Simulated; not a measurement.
Input

```yaml
crystal:
  lattice:
    - [4.3956829142, 0.0, 0.0]
    - [-2.1978414571, 3.8067730706, 0.0]
    - [0.0, 0.0, 2.4778607226]
  atoms:
    - { symbol: P, position: [0.0, 0.0, 0.0] }
    - { symbol: P, position: [0.3333333333, 0.6666666667, 0.5] }
    - { symbol: P, position: [0.6666666667, 0.3333333333, 0.5] }
hamiltonian:
  xc: pbe
  pseudopotentials:
    kind: paw
    paw:
      P: "pseudopotentials/P.paw"
basis:
  ecutwfc: 420
  fft_grid_basis: typed
kpoints:
  mp_grid: { grid: [9, 9, 14], shift: [0, 0, 0] }
magnetization:
  spin_polarized: false
scf:
  occupations: { method: fermi_dirac, width: 0.1 }
  lower_state_search: "off"
output:
  stress: true
  write_density: true
  write_potential: true
  elf: true
  volumetric_format: npy
```

and its output:

```
Engine: dft, x86_64-unknown-linux-gnu
Pseudopotentials: kind: paw
Pseudopotential: P, paw, valence charge 5, recommended cutoff 420 eV (normal) 
Functional definition: PBE
  parameter kappa = 0.804
  parameter beta = 0.06672455060314922
  exchange = pbe_x(kappa = kappa, mu = beta*pi^2/3)
  correlation = pbe_c(beta = beta)
Crystal: 3 atoms, lattice volume = 41.463 Å³
Basis set: ecut = 420 eV, 831 PW (Γ)
Bands: 12, of which v1, the nominal top of the filled ones, is band 8 counted from 1 (7 counted from 0)
Symmetry: 24 space group operations
Space group: P6/mmm (ITA 191), of the structure as read, at distance tolerance 3.5e-5 Å
k-points: 96 of 1134
Non-local potential: P, projectors of the file, l = 0: 2, l = 1: 2, l = 2: 2
PAW form: soft (Blöchl's): semilocal exchange-correlation on the pseudo side does not see the compensation charge
PAW one-centre angular grid: P, 110 points (default); XC on 64 Gauss nodes
Initial density: superposition of atomic densities (neutral atoms: chi_scale 0, normalization atom), corrected by the library's trained network
Initial wavefunctions: pseudopotential atomic-orbital guess
Functional: x = pbe(κ = 0.804, μ = 0.2195149727645171), c = pbe(β = 0.06672455060314922)
SCF iter   1: F=—  HF=-2264.964832 eV  |F-HF|=—  |Δ(HF+E_count)|=         —  Δρ=3.42e-3  dr2=2.87e-3  ethr=1.77e-3  ⟨swp⟩=5.9  Hψ=17176  notcnv=0  defer=32
automatic band count: the SCF goes on with 16 bands, as 12 were too few: the levels above may hold too much charge
SCF iter   2: F=—  HF=-2264.965055 eV  |F-HF|=—  |Δ(HF+E_count)|=   2.23e-4  Δρ=2.10e-3  dr2=1.15e-3  ethr=1.91e-5  ⟨swp⟩=1.7  Hψ=2432  notcnv=0  defer=40
SCF iter   3: F=—  HF=-2264.965308 eV  |F-HF|=—  |Δ(HF+E_count)|=   2.53e-4  Δρ=2.34e-4  dr2=3.90e-5  ethr=7.67e-6  ⟨swp⟩=1.6  Hψ=1653  notcnv=0  defer=40
SCF iter   4: F=—  HF=-2264.965300 eV  |F-HF|=—  |Δ(HF+E_count)|=   8.18e-6  Δρ=1.03e-4  dr2=6.06e-6  ethr=2.60e-7  ⟨swp⟩=1.0  Hψ=1362  notcnv=0  defer=40
SCF iter   5: F=—  HF=-2264.965300 eV  |F-HF|=—  |Δ(HF+E_count)|=   4.95e-7  Δρ=1.76e-5  dr2=2.06e-7  ethr=4.04e-8  ⟨swp⟩=2.6  Hψ=1978  notcnv=0  defer=40
SCF iter   6: F=-2264.965300 eV  HF=-2264.965300 eV  |F-HF|=6.64e-9  |Δ(HF+E_count)|=   5.27e-8  Δρ=4.01e-6  dr2=9.12e-9  ethr=6.67e-10  ⟨swp⟩=10.9  Hψ=9192  notcnv=0
SCF 1 converged in 6 iterations: F = -2264.965300 eV  dr2 = 9.12e-9
SCF converged after 6 iterations
Free energy (F): -2264.965300 eV
Harris-Foulkes:  -2264.965300 eV  (|F-HF|=6.64e-9)
Internal energy: -2264.912259 eV  (E = F + TS)
E sigma→0 (E₀):  -2264.938779 eV
Entropy (-TS):   -0.053041 eV (-17.680 meV/atom)
Fermi energy:    11.925572 eV
--- Per-component energies (eV) ---
  E_band       = 78.910525
  E_kinetic    = 212.274981
  E_local      = -44.564938  (includes V_loc(G=0)·N_el)
  E_nonlocal   = 100.426257
  E_hartree    = 8.540757
  E_xc         = -185.416562
  E_vxc        = -184.007763  (∫ρ·V_xc dr)
  E_paw        = -1707.590155  (= ΣΔE_a)
  E_vpaw       = -22.299501  (= ΣTr[D̂ρ^β])
  E_aug_tail   = 0.000010  (compensation charges beyond the density's cutoff)
  E_ewald      = -648.582609
  E_smearing   = -0.053041  (= −TS)
  E_closure    = -0.000000  (closes the sum)
  Σ components = -2264.965300   (vs F -2264.965300, Δ=0.00e0)
--- Stress (GPa, compression-positive) ---
        4.137516       0.000000       0.000000
       -0.000000       4.137516      -0.000000
       -0.000000      -0.000000       3.977056
  P = ⅓ Tr σ = 4.0840 GPa (40.840 kbar)
--- Band table (eV; the first three rows and the last of 96) ---
  k-point 0: bands = ["-4.9231", "2.6349", "2.6919", "5.7786", "5.7786", "6.0426", "6.0426", "15.9459", "18.6019", "18.6019", "18.8803", "20.6926", "20.7504", "23.0240", "23.9914", "23.9914"]
  k-point 1: bands = ["-4.8061", "2.7436", "2.8062", "5.8826", "5.8826", "6.1556", "6.1556", "14.2100", "18.5718", "18.5718", "19.5070", "19.6781", "20.7542", "23.8256", "23.8256", "24.0600"]
  k-point 2: bands = ["-4.4556", "3.0655", "3.1483", "6.1917", "6.1917", "6.4942", "6.4942", "11.6799", "17.5362", "17.7056", "18.3835", "18.3835", "22.5698", "22.5698", "23.5248", "24.3045"]
  k-point 95: bands = ["2.8252", "2.8252", "3.6303", "4.2500", "5.0090", "5.0090", "11.1339", "13.0144", "13.0144", "13.2191", "13.2191", "16.8571", "18.3561", "21.5761", "21.5761", "22.0603"]
```

Launched by

```sh
dft run input.yaml --threads 1 --pin off --max-ram 3584MiB --backend cpu --events-out ev --progress --plain --runs-dir out
```

On 1 thread of Intel(R) Xeon(R) Platinum 8259CL CPU @ 2.50GHz (Skylake/Cascade Lake) (shared host) this took about 8.6 s of wall time and 8.5 s of CPU time.
